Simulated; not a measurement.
# AlAs (F-43m): zero-pressure volume and bulk modulus with RPBE + D4

Aim: take the cell of AlAs (F-43m) to zero pressure with RPBE + D4, then fit an equation of state.

Program: an electronic-structure code. Level of theory: DFT RPBE + D4, scalar-relativistic, plane waves, PAW. These are calculated values, not measurements.

## (1) The system as given

Symmetry: F-43m, No. 216, cubic system. The conventional cell has a = 5.661 Å, b = 5.661 Å, c = 5.661 Å, α = 90.00°, β = 90.00°, γ = 90.00°. Al (site symmetry -43m) has 4 As at 2.45 Å in its first shell of neighbours. Around As (site symmetry -43m) lie 4 Al at 2.45 Å.

As a file:

```
Al As
1.0
     0.00000    2.83040    2.83040
     2.83040    0.00000    2.83040
     2.83040    2.83040    0.00000
Al As
1 1
Direct
  0.00000 0.00000 0.00000
  0.75000 0.75000 0.75000
```

At PBE, an earlier run found 2.59 GPa for this cell of 22.675 Å³/atom (8×8×8 mesh), mesh gap 1.44 eV.

## (2) At the given cell

input.yaml reads:

```yaml
crystal:
  lattice:
    - [0.0, 2.83040004, 2.83040004]
    - [2.83040004, 0.0, 2.83040004]
    - [2.83040004, 2.83040004, 0.0]
  atoms:
    - { symbol: Al, position: [0.0, 0.0, 0.0] }
    - { symbol: As, position: [0.75, 0.75, 0.75] }
basis:
  ecutwfc: 420
  ecutrho_ratio: 4
kpoints:
  mp_grid: { grid: [8, 8, 8] }
hamiltonian:
  xc: rpbe
  dispersion: d4
scf:
  occupations: { method: gaussian, width: 0.05 }
output:
  forces: true
  stress: true
  eigenvalues: true
```

On the command line:

```sh
$ dft run input.yaml --threads 4 --pin off --max-ram 8192MiB --backend cpu --events-out ev --progress --plain --runs-dir out
```

Further steps of the session: A step to a new volume; A step to a new volume; Volume × 0.98 of the new zero; Volume × 1.02 of the new zero; Volume × 0.96 of the new zero; Volume × 1.04 of the new zero.

Before running it: what results should come out? Wanted: V0; B0; gap on the mesh; dispersion energy.

As calculated:

| quantity | value |
| --- | --- |
| V0 | 22.350 Å³/atom |
| B0 | 75 GPa |
| gap on the mesh | 1.49 eV |
| dispersion energy | -640 meV/atom |
| time in all | 4.8 s |

In words: RPBE + D4 puts the minimum at 22.35 Å³/atom, -1.4 % from the cell given, which stood at 2.6 GPa under PBE, with a bulk modulus of 75 GPa. A measured lattice constant a of AlAs is 5.66139 Å (291 K; a printed reference work, data compilation); the calculated 5.634 Å misses it by -0.5 %. The calculation is for 0 K without zero-point motion. The PAW datasets were made for PBE.

**Sources of the measured values.**

From a printed reference work, data compilation, for a bulk crystal of AlAs at 291 K: lattice constant a 5.66139 Å.

Cost: 8 of the runs behind this (inputs of 2 atoms) took 0.67 to 1.4 s of wall time each (median 0.68 s), on 4 threads of Arm Neoverse V1. For example: PBE single point, 1.4 s. The hosts were shared, and the program was a development build.
